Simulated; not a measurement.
The computed numbers are results of PBE, scalar-relativistic (no spin polarisation) in a plane-wave PAW code at 420 eV, 8×8×4 k-mesh, Gaussian smearing of 0.05 eV. The datasets are the program's generated set soft_2.

A compound XSb has these computed properties.

```yaml
Space_group: P4_2/mmc (No. 131)
Conventional_cell: a = 4.366 Å, b = 4.366 Å, c = 8.791 Å, α = 90.00°, β = 90.00°, γ = 90.00°
Volume: 41.90 Å³/atom
Band_gap: zero (metallic)
Density_of_states_at_the_Fermi_level: 0.67 states/(eV·atom)
Bader_charges: X 1.33; Sb -1.33 e
f_electrons_orthogonalised_atomic_orbitals: X 0.49
Formation_energy_from_the_elements_0_K_uncorrected: 0.01 eV/atom
Bulk_modulus_Birch–Murnaghan: 33 GPa
```

Sites: X on 2c, Sb on 2e.

Question: Which element is X?
A. Ac
B. Ra
C. Pa
D. Th

Answer: D. X is Th, so the compound is ThSb.

This is a trial structure; measured cells of the compound in the Crystallography Open Database are in space group Fm-3m (rock salt).

 Scalar-relativistic only: spin–orbit splittings of the heavy atoms' levels are missing. A displaced or strained copy of the relaxed cell lay 0.6 meV/atom lower, so on this mesh the structure isn't a minimum; in a metal a finer mesh can change so small a difference.

Wall time of the runs with 4 atoms in the input, where recorded: PBE single point (2 runs), 14 to 72 s each; PBE fixed-volume relaxation (7 runs), 29 to 50 s each. They ran on 2 threads (processor not recorded). This isn't a like-for-like benchmark. The program was a development build.
